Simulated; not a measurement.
Structure: an ordered 8-atom cell of BeSnSb2 on the zincblende lattice (Pmn2_1), at its r2SCAN minimum. The symmetry is Pmn2_1 (No. 31, orthorhombic); a = 4.314 Å, b = 8.633 Å, c = 6.072 Å in the conventional setting, 28.27 Å³ an atom. Be has 4 Sb at 2.48–2.49 Å; Sb has 3 Be at 2.48–2.49 Å and 1 Sn at 2.81 Å; Sn has 4 Sb at 2.81–2.85 Å; Sb has 1 Be at 2.49 Å and 3 Sn at 2.83–2.85 Å.

```cif
data_structure
_symmetry_space_group_name_H-M 'Pmn2_1'
_symmetry_Int_Tables_number 31
_cell_length_a 4.3141
_cell_length_b 8.6332
_cell_length_c 6.0721
_cell_angle_alpha 90.000
_cell_angle_beta 90.000
_cell_angle_gamma 90.000
_cell_volume 226.15
loop_
_atom_site_label
_atom_site_type_symbol
_atom_site_symmetry_multiplicity
_atom_site_Wyckoff_symbol
_atom_site_fract_x
_atom_site_fract_y
_atom_site_fract_z
_atom_site_occupancy
Be1 Be 2 a 0.00000 0.60425 0.98579 1
Sb1 Sb 2 a 0.50000 0.59280 0.78509 1
Sn1 Sn 2 a 0.00000 0.14332 0.01532 1
Sb2 Sb 2 a 0.50000 0.15542 0.71380 1
```

3 runs of a plane-wave code on this cell differ in the functional (and in the settings that go with it). Levels are in eV from each run's valence top; v1 is the last filled band, c1 the first empty one.

Run A, mean stress +1.1 GPa (compression positive):
```tsv
point	v5	v3	v1	c1	c2	c3
Γ	-1.50	-0.10	0.00	0.16	0.42	1.01
X	-2.78	-2.62	-1.32	0.21	0.21	0.68
S	-3.12	-2.78	-2.15	1.07	1.07	1.45
Y	-2.35	-1.02	-0.18	1.13	1.17	1.99
```

Run B, mean stress 0.0 GPa (compression positive):
```tsv
point	v5	v3	v1	c1	c2	c3
Γ	-1.61	-0.10	0.00	0.29	0.70	1.20
X	-2.94	-2.76	-1.38	0.35	0.35	0.86
S	-3.28	-2.91	-2.25	1.23	1.23	1.65
Y	-2.48	-1.05	-0.19	1.32	1.36	2.26
```

Run C, mean stress -0.4 GPa (compression positive):
```tsv
point	v5	v3	v1	c1	c2	c3
Γ	-1.67	-0.11	0.00	0.57	0.99	1.45
X	-3.06	-2.90	-1.44	0.64	0.64	1.10
S	-3.40	-3.04	-2.37	1.55	1.55	1.94
Y	-2.62	-1.08	-0.25	1.64	1.64	2.56
```

Task: Match the runs to PBE, r2SCAN, HSE06.

Result: A is PBE, B is r2SCAN, C is HSE06. In order of the gap: PBE 0.09, r2SCAN 0.27, HSE06 0.55 eV. The stress vanishes for r2SCAN, which relaxed the cell.

All values are calculated for a non-magnetic cell, which may be hypothetical.

No spin-orbit coupling is included; it can move band edges with weight on the heavy atoms by tenths of an eV.

The stress of a hybrid is loosely converged in these runs.

Gaps or overlaps of about a tenth of an eV are at the limit of these meshes: between the points read a gap can be smaller or closed.

The meshes of the hybrids are coarse, so their gaps aren't converged to the digits shown.

Wall-clock times with 8 atoms in the input: r2SCAN single point, 51 s on 2 threads; PBE band structure, 56 s on 2 threads; HSE06 single point, 2.8 min on one NVIDIA H100 GPU, with 2 threads; PBE relaxation, 2.9 min on 2 threads; r2SCAN relaxation, 3.2 min on 2 threads. They ran on 2 threads of AMD EPYC 7R13 (Zen 3), plus one NVIDIA H100 GPU for one of the runs. Launch command of the longest: `dft run input.yaml --threads 2 --pin off --max-ram 29491MiB --backend cpu --events-out ev --progress --plain --runs-dir out`. Each time covers all that its run computed. The hosts were shared with other jobs. The program was a development build.
